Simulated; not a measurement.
Method: DFT PBE, scalar-relativistic, plane waves, PAW. All cells share a 420 eV cutoff and Γ-centred k meshes spaced at most about 0.3 Å⁻¹ (about 0.25 or finer for metals, 2π included). No spin polarisation.

Each guess is relaxed in cell and atoms at zero pressure, on a coarse mesh first where it starts far from rest and then on a converged one. The steps can't lower the symmetry of the start, but it can rise. Energies are static (0 K, no zero-point motion).

Two unrelaxed guesses for HfSb3Pb2:

A.

Space group P-3m1 (No. 164). a = 4.640 Å, b = 4.640 Å, c = 11.366 Å, α = 90.00°, β = 90.00°, γ = 120.00°
```json
{"atom": "Hf", "site": "1a", "symmetry": "-3m.", "x": "0.0000", "y": "0.0000", "z": "0.0000"}
{"atom": "Sb", "site": "1b", "symmetry": "-3m.", "x": "0.0000", "y": "0.0000", "z": "0.5000"}
{"atom": "Sb", "site": "2d", "symmetry": "3m.", "x": "0.3333", "y": "0.6667", "z": "0.1667"}
{"atom": "Pb", "site": "2d", "symmetry": "3m.", "x": "0.3333", "y": "0.6667", "z": "0.6667"}
```

B.

Space group P6/mmm (No. 191). a = 6.386 Å, b = 6.386 Å, c = 4.799 Å, α = 90.00°, β = 90.00°, γ = 120.00°
```tsv
atom	site	symmetry	x	y	z
Hf	1a	6/mmm	0.0000	0.0000	0.0000
Sb	3g	mmm	0.5000	0.0000	0.5000
Pb	2c	-6m2	0.3333	0.6667	0.0000
```

Question: Do they relax into the same structure? If not, which is lower?

Answer: No. A ends lower, by 0.68 eV/atom. A: P-3m1 at 35.3 Å³/atom → P-3m1 at 30.7 Å³/atom; B: P6/mmm at 28.2 Å³/atom → P6/mmm at 31.0 Å³/atom. Counting Sb atoms around Hf and Pb (those within 1.25 times the shortest such distance or 1.15 times the sum of covalent radii; the shortest distance is added where it is long for a bond), the end of A has Hf 6, Pb 6 and the end of B has Hf 12 from 4.2 Å, Pb 6 from 3.4 Å. The end of B holds Sb–Sb nets (shortest 3.04 Å); in the end of A the shortest Sb–Sb distance is 4.08 Å. End of A. Conventional cell: a = 4.267 Å, c = 11.672 Å. Around Hf lie 6 Sb at 2.95 Å; Sb on a site of symmetry -3m has 6 Pb at 3.14 Å; Pb is surrounded by 3 Sb at 3.14 Å and 3 Sb at 3.35 Å; 1 more site not described. End of B. Conventional cell: a = 6.085 Å, c = 5.802 Å. Hf is surrounded by 6 Pb at 3.51 Å; Sb has 4 Sb at 3.04 Å and 4 Pb at 3.39 Å; Pb is surrounded by 6 Sb at 3.39 Å, 3 Hf at 3.51 Å and 3 Pb at 3.51 Å.

Ends held by symmetry can be saddle points. Spin–orbit coupling, which can matter for Hf, Pb and Sb, is left out.
